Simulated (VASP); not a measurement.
Here is a VASP 6.6.1 calculation.

File INCAR:

```
SYSTEM = AlGaAs2
PREC = Accurate ; ENCUT = 520
EDIFF = 1E-6 ; ISMEAR = -1
SIGMA = 0.02 ; LREAL = .False.
LASPH = .True. ; NELM = 100
ALGO = Normal ; ISIF = 2
LWAVE = .False. ; LCHARG = .False.
GGA = PE ; NBANDS = 21
```

File KPOINTS:

```
Automatic mesh
0
Gamma
  6 6 4
  0 0 0
```

Contents of POSCAR:

```
AlGaAs2
1.0
    3.7467262915      0.0000000000      0.0000000000
    0.0000000000      3.7467262915      0.0000000000
    0.0000000000      0.0000000000      5.2999953507
Al As Ga
1 2 1
Direct
    0.0000000000      0.0000000000      0.0000000000
    0.0000000000      0.0000000000      0.5000000000
    0.5000000000      0.5000000000      0.0000000000
    0.5000000000      0.5000000000      0.5000000000
```

Potentials or basis: VASP PAW PBE potentials, release 64 (Al, As, Ga_d).

The run is started by

```console
$ cat potpaw_PBE.64/Al/POTCAR potpaw_PBE.64/As/POTCAR potpaw_PBE.64/Ga_d/POTCAR > POTCAR
$ mpirun -np 1 vasp_std > vasp.out
```

Question: Predict the band gap on the k mesh.

Answer: None (metal or under the smearing width).

Question: Estimate the pressure.

Answer: 2.3 GPa.

The PBE single point behind this (4 atoms in its input) took 28 s (wall time) on one MPI rank of AMD EPYC 7R13 (Zen 3). The host was shared, so the time is rough.
